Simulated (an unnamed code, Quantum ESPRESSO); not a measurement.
# Ballistic transmission: B chain with one bond drawn out by 0.3 Å, part 3 of 4

Aim: the zero-bias transmission with pwcond for this junction: B chain with one bond drawn out by 0.3 Å.

Quantum ESPRESSO 7.5; plane-wave DFT, PBE, GBRV ultrasoft pseudopotentials; cross-check by the unnamed code with PAW datasets.

So far. Step 2 (SCF with pw.x): The run needed 21 iterations to bring the estimated error under 1e-07 Ry; the largest force on any atom, held or free, is 4.13 eV/Å. Step 3 (Transmission with pwcond.x): At no point does T exceed the number of channels.

## Step 4: The open system, with ewind = 1.0

Level of this step: transmission by pwcond, lead and junction from one cell; plane-wave DFT, PBE, GBRV ultrasoft pseudopotentials (Quantum ESPRESSO).

A sensitivity test on the input.

cond.w.in

```
&inputcond
  outdir = './out'
  prefixt = 'scf'
  tran_file = 'cond.w.dat'
  bdl = 0.6200000000
  bds = 2.5200000000
  ikind = 1
  ewind = 1.0
  epsproj = 1e-05
  nz1 = 7
  energy0 = 2.0
  denergy = -0.1
/
1
  0.00000000 0.00000000 1.00000000
41
```

Command:

```console
$ OMP_NUM_THREADS=1 mpirun -n 2 pwcond.x -in cond.w.in > cond.w.out
```

The log of the run:

```text
[banner, memory and clock lines left out]
Program PWCOND v.7.5 starts
[citation notice left out]

[...]
./out/scf.save/

[...]
negative rho (up, down):  1.850E-06 0.000E+00
     Reading collected, re-writing distributed wavefunctions

===== INPUT FILE containing all the regions =====

     GEOMETRY:

     lattice parameter (alat)  =      14.1729  a.u.
     the volume                =    7174.3231 (a.u.)^3
     the cross section         =     200.8724 (a.u.)^2
     l of the unit cell        =       2.5200 (alat)
     number of atoms/cell      =           12
     number of atomic types    =            1

     crystal axes: (cart. coord. in units of alat)
               a(1) = (  1.0000  0.0000  0.0000 )
               a(2) = (  0.0000  1.0000  0.0000 )
               a(3) = (  0.0000  0.0000  2.5200 )

   Cartesian axes

     site n.     atom                  positions (alat units)
          1        B      tau(  1)=(  0.5000  0.5000  2.5200  )
          2        B      tau(  2)=(  0.5000  0.5000  0.2067  )
          3        B      tau(  3)=(  0.5000  0.5000  0.4133  )
          4        B      tau(  4)=(  0.5000  0.5000  0.6200  )
          5        B      tau(  5)=(  0.5000  0.5000  0.8267  )
          6        B      tau(  6)=(  0.5000  0.5000  1.0333  )
          7        B      tau(  7)=(  0.5000  0.5000  1.2800  )
          8        B      tau(  8)=(  0.5000  0.5000  1.4867  )
          9        B      tau(  9)=(  0.5000  0.5000  1.6933  )
         10        B      tau( 10)=(  0.5000  0.5000  1.9000  )
         11        B      tau( 11)=(  0.5000  0.5000  2.1067  )
         12        B      tau( 12)=(  0.5000  0.5000  2.3133  )

     nr1s                      =           54
     nr2s                      =           54
     nr3s                      =          135
     nr1sx                     =           54
     nr2sx                     =           54
     nr3sx                     =          135
     nr1                       =           60
     nr2                       =           60
     nr3                       =          150
     nr1x                      =           60
     nr2x                      =           60
     nr3x                      =          150

 _______________________________
  Radii of nonlocal spheres:

     type       ibeta     ang. mom.          radius (alat units)
       B          1         0                    0.0882
       B          2         0                    0.0882
       B          3         1                    0.0882
       B          4         1                    0.0882
----- General information -----

--- T calc. with identical leads (ikind=1) ---

     nrx                       =           54
     nry                       =           54
     nz1                       =            7

     energy0               =         2.0E+00
     denergy               =        -1.0E-01
     nenergy               =         41
     ecut2d                =         3.4E+01
     ewind                 =         1.0E+00
     epsproj               =         1.0E-05

     number of k_|| points=    1
                       cryst. coord.
        k(    1) = (   0.0000000   0.0000000), wk =   1.0000000
----- Information about left/right lead -----

     nocros                   =            8
     noins                    =           16
     norb                     =           32
     norbf                    =           80
     nrz                      =           33

      iorb      type   ibeta   ang. mom.   m       position (alat)
        1        1       1        0        1   taunew(   1)=(  0.5000  0.5000  0.0000)
        2        1       2        0        1   taunew(   2)=(  0.5000  0.5000  0.0000)
[...]
32        1       4        1        3   taunew(  32)=(  0.5000  0.5000  0.6200)
    k slab    z(k)  z(k+1)     crossing(iorb=1,norb)
    1   0.0000 0.0188 0.0188   11111111000000000000000000000000
    2   0.0188 0.0376 0.0188   11111111000000000000000000000000
[...]
33   0.6012 0.6200 0.0188   00000000000000000000000011111111
----- Information about scattering region -----

     noins                    =           64
     norb                     =           80
     norbf                    =           80
     nrz                      =          102

      iorb      type   ibeta   ang. mom.   m       position (alat)
        1        1       1        0        1   taunew(   1)=(  0.5000  0.5000  0.0000)
        2        1       2        0        1   taunew(   2)=(  0.5000  0.5000  0.0000)
[...]
80        1       4        1        3   taunew(  80)=(  0.5000  0.5000  1.9000)
    k slab    z(k)  z(k+1)     crossing(iorb=1,norb)
    1   0.0000 0.0186 0.0186   11111111000000000000000000000000000000000000000000000000000000000000000000000000
    2   0.0186 0.0373 0.0186   11111111000000000000000000000000000000000000000000000000000000000000000000000000
[...]
102   1.8814 1.9000 0.0186   00000000000000000000000000000000000000000000000000000000000000000000000011111111
 ngper, shell number =          545          70
 ngper, n2d =          545          40
---  E-Ef =    2.0000000  k =    0.0000000   0.0000000
---  ie =          1  ik =          1
 Nchannels of the left tip =            2
 Right moving states:
   k1(2pi/a)   k2(2pi/a)   E-Ef (eV)
  -0.3396783   0.0000002   2.0000000
  -0.3396783   0.0000002   2.0000000
 Left moving states:
   k1(2pi/a)   k2(2pi/a)   E-Ef (eV)
   0.3396783   0.0000002   2.0000000
   0.3396783   0.0000002   2.0000000

 to transmit
 Band j to band i transmissions and reflections:
    j         i     |T_ij|^2    |R_ij|^2

    1 -->     1     0.85930     0.14028
    1 -->     2     0.00000     0.00042
   Total T_j, R_j =    0.85930  0.14070

    2 -->     1     0.00000     0.00042
    2 -->     2     0.85930     0.14028
   Total T_j, R_j =    0.85930  0.14070

E-Ef(ev), T(x2 spins) =    2.0000000   3.4371947
---  E-Ef =    1.9000000  k =    0.0000000   0.0000000
---  ie =          2  ik =          1
 Nchannels of the left tip =            2
 Right moving states:
   k1(2pi/a)   k2(2pi/a)   E-Ef (eV)
  -0.3513157   0.0000002   1.9000000
  -0.3513157   0.0000002   1.9000000
 Left moving states:
   k1(2pi/a)   k2(2pi/a)   E-Ef (eV)
   0.3513157   0.0000002   1.9000000
   0.3513157   0.0000002   1.9000000

 to transmit
 Band j to band i transmissions and reflections:
    j         i     |T_ij|^2    |R_ij|^2

    1 -->     1     0.85782     0.14187
    1 -->     2     0.00000     0.00031
   Total T_j, R_j =    0.85782  0.14218

    2 -->     1     0.00000     0.00031
    2 -->     2     0.85782     0.14187
   Total T_j, R_j =    0.85782  0.14218

E-Ef(ev), T(x2 spins) =    1.9000000   3.4312779
---  E-Ef =    1.8000000  k =    0.0000000   0.0000000
---  ie =          3  ik =          1
 Nchannels of the left tip =            2
 Right moving states:
   k1(2pi/a)   k2(2pi/a)   E-Ef (eV)
  -0.3631567   0.0000002   1.8000000
  -0.3631567   0.0000002   1.8000000
 Left moving states:
   k1(2pi/a)   k2(2pi/a)   E-Ef (eV)
   0.3631567   0.0000002   1.8000000
   0.3631567   0.0000002   1.8000000

 to transmit
 Band j to band i transmissions and reflections:
    j         i     |T_ij|^2    |R_ij|^2

    1 -->     1     0.85625     0.14349
    1 -->     2     0.00000     0.00026
   Total T_j, R_j =    0.85625  0.14375

    2 -->     1     0.00000     0.00026
    2 -->     2     0.85625     0.14349
   Total T_j, R_j =    0.85625  0.14375

E-Ef(ev), T(x2 spins) =    1.8000000   3.4249948
[... further energies and points left out ...]
---  E-Ef =   -1.8000000  k =    0.0000000   0.0000000
---  ie =         39  ik =          1
 Nchannels of the left tip =            0
 Right moving states:
   k1(2pi/a)   k2(2pi/a)   E-Ef (eV)
 Left moving states:
   k1(2pi/a)   k2(2pi/a)   E-Ef (eV)

 to transmit
          E-Ef(ev), T =   -1.8000000   0.0000000
---  E-Ef =   -1.9000000  k =    0.0000000   0.0000000
---  ie =         40  ik =          1
 Nchannels of the left tip =            0
 Right moving states:
   k1(2pi/a)   k2(2pi/a)   E-Ef (eV)
 Left moving states:
   k1(2pi/a)   k2(2pi/a)   E-Ef (eV)

 to transmit
          E-Ef(ev), T =   -1.9000000   0.0000000
---  E-Ef =   -2.0000000  k =    0.0000000   0.0000000
---  ie =         41  ik =          1
 Nchannels of the left tip =            0
 Right moving states:
   k1(2pi/a)   k2(2pi/a)   E-Ef (eV)
 Left moving states:
   k1(2pi/a)   k2(2pi/a)   E-Ef (eV)

 to transmit
          E-Ef(ev), T =   -2.0000000   0.0000000
   T_tot     2.00000      0.34372E+01
   T_tot     1.90000      0.34313E+01
   T_tot     1.80000      0.34250E+01
   T_tot     1.70000      0.34190E+01
   T_tot     1.60000      0.34143E+01
   T_tot     1.50000      0.34119E+01
   T_tot     1.40000      0.34131E+01
   T_tot     1.30000      0.34190E+01
   T_tot     1.20000      0.34309E+01
   T_tot     1.10000      0.34499E+01
   T_tot     1.00000      0.34770E+01
   T_tot     0.90000      0.35132E+01
   T_tot     0.80000      0.35622E+01
   T_tot     0.70000      0.35830E+01
   T_tot     0.60000      0.36462E+01
   T_tot     0.50000      0.37022E+01
   T_tot     0.40000      0.37538E+01
   T_tot     0.30000      0.37966E+01
   T_tot     0.20000      0.38252E+01
   T_tot     0.10000      0.38344E+01
   T_tot    -0.00000      0.38206E+01
   T_tot    -0.10000      0.37821E+01
   T_tot    -0.20000      0.37203E+01
   T_tot    -0.30000      0.36396E+01
   T_tot    -0.40000      0.35474E+01
   T_tot    -0.50000      0.34513E+01
   T_tot    -0.60000      0.33481E+01
   T_tot    -0.70000      0.31527E+01
   T_tot    -0.80000      0.23143E+01
   T_tot    -0.90000      0.00000E+00
   T_tot    -1.00000      0.00000E+00
   T_tot    -1.10000      0.00000E+00
   T_tot    -1.20000      0.00000E+00
   T_tot    -1.30000      0.00000E+00
   T_tot    -1.40000      0.00000E+00
   T_tot    -1.50000      0.00000E+00
   T_tot    -1.60000      0.00000E+00
   T_tot    -1.70000      0.00000E+00
   T_tot    -1.80000      0.00000E+00
   T_tot    -1.90000      0.00000E+00
   T_tot    -2.00000      0.00000E+00

[...]
```

The changed values were drawn from a wide range, not chosen for quality; the comparison shows what they did here together.

Beside the run it was changed from:

| quantity | this run | unchanged run | difference |
| --- | --- | --- | --- |
| transmission at the Fermi level, one spin | 1.910 | 1.910 | -2.6e-5 |
| lead channels at the Fermi level, one spin | 2 | 2 | 0 |

Over all energies T moves by up to 0.0030, at -0.8 eV.

The physical values in this table stay within 0.05 %.

## Step 5: Transmission with pwcond.x, with ikind = 2

Another try, with an input changed as a hurried user might.

cond.bad.in

```
&inputcond
  outdir = './out'
  prefixt = 'scf'
  tran_file = 'cond.bad.dat'
  bdl = 0.6200000000
  bds = 2.5200000000
  ikind = 2
  ewind = 4.0
  epsproj = 1e-05
  nz1 = 7
  energy0 = 2.0
  denergy = -0.1
/
1
  0.00000000 0.00000000 1.00000000
41
```

Command:

```console
$ OMP_NUM_THREADS=1 mpirun -n 2 pwcond.x -in cond.bad.in > cond.bad.out
```

The log of the run:

```text
[banner, memory and clock lines left out]
Program PWCOND v.7.5 starts

          URL

     ./out/scf.save/

     IMPORTANT: XC functional enforced from input :
     Exchange-correlation= PBE
                           (   1   4   3   4   0   0   0)
     Any further DFT definition will be discarded
     Please, verify this is what you really want

     negative rho (up, down):  1.850E-06 0.000E+00
     Reading collected, re-writing distributed wavefunctions

===== INPUT FILE containing all the regions =====

     GEOMETRY:

     lattice parameter (alat)  =      14.1729  a.u.
     the volume                =    7174.3231 (a.u.)^3
     the cross section         =     200.8724 (a.u.)^2
     l of the unit cell        =       2.5200 (alat)
     number of atoms/cell      =           12
     number of atomic types    =            1

     crystal axes: (cart. coord. in units of alat)
               a(1) = (  1.0000  0.0000  0.0000 )
               a(2) = (  0.0000  1.0000  0.0000 )
               a(3) = (  0.0000  0.0000  2.5200 )

   Cartesian axes

     site n.     atom                  positions (alat units)
          1        B      tau(  1)=(  0.5000  0.5000  2.5200  )
          2        B      tau(  2)=(  0.5000  0.5000  0.2067  )
          3        B      tau(  3)=(  0.5000  0.5000  0.4133  )
          4        B      tau(  4)=(  0.5000  0.5000  0.6200  )
          5        B      tau(  5)=(  0.5000  0.5000  0.8267  )
          6        B      tau(  6)=(  0.5000  0.5000  1.0333  )
          7        B      tau(  7)=(  0.5000  0.5000  1.2800  )
          8        B      tau(  8)=(  0.5000  0.5000  1.4867  )
          9        B      tau(  9)=(  0.5000  0.5000  1.6933  )
         10        B      tau( 10)=(  0.5000  0.5000  1.9000  )
         11        B      tau( 11)=(  0.5000  0.5000  2.1067  )
         12        B      tau( 12)=(  0.5000  0.5000  2.3133  )

     nr1s                      =           54
     nr2s                      =           54
     nr3s                      =          135
     nr1sx                     =           54
     nr2sx                     =           54
     nr3sx                     =          135
     nr1                       =           60
     nr2                       =           60
     nr3                       =          150
     nr1x                      =           60
     nr2x                      =           60
     nr3x                      =          150

 _______________________________
  Radii of nonlocal spheres:

     type       ibeta     ang. mom.          radius (alat units)
       B          1         0                    0.0882
       B          2         0                    0.0882
       B          3         1                    0.0882
       B          4         1                    0.0882

 %%%%%%%%%%%%%%%%%%%%%%%%%%%%%%%%%%%%%%%%%%%%%%%%%%%%%%%%%%%%%%%%%%%%%%%%%%%%%%
     Error in routine init_orbitals (1):
     Too big atomic spheres
 %%%%%%%%%%%%%%%%%%%%%%%%%%%%%%%%%%%%%%%%%%%%%%%%%%%%%%%%%%%%%%%%%%%%%%%%%%%%%%

     stopping ...
[the rest left out]
```

The input was rejected at the start.

The program's message: “Error in routine init_orbitals (1): Too big atomic spheres”

The change that led to it: inputcond.ikind = 2.

The message: “init_orbitals (1): Too big atomic spheres”. ikind = 2 asks for a second, right-hand lead, for which no boundary (bdr) or run was given; ikind = 1 fits one lead on both sides.

[end of part 3 of 4]

[Logs are printed without paths, hosts, clocks, repeated set-up lines and the standing remarks that a program may print on its own settings, such as how far it seeks lower states.]

[Hosts, paths, dates, database ids (printed as entryN), source tags and the programs' standing remarks are cut or masked in the printed files.]

[Maps of the electrostatic potential energy from the unnamed code leave out the sawtooth potential of an applied field or a dipole correction, so their vacuum need not be flat; planar profiles and work functions include it.]
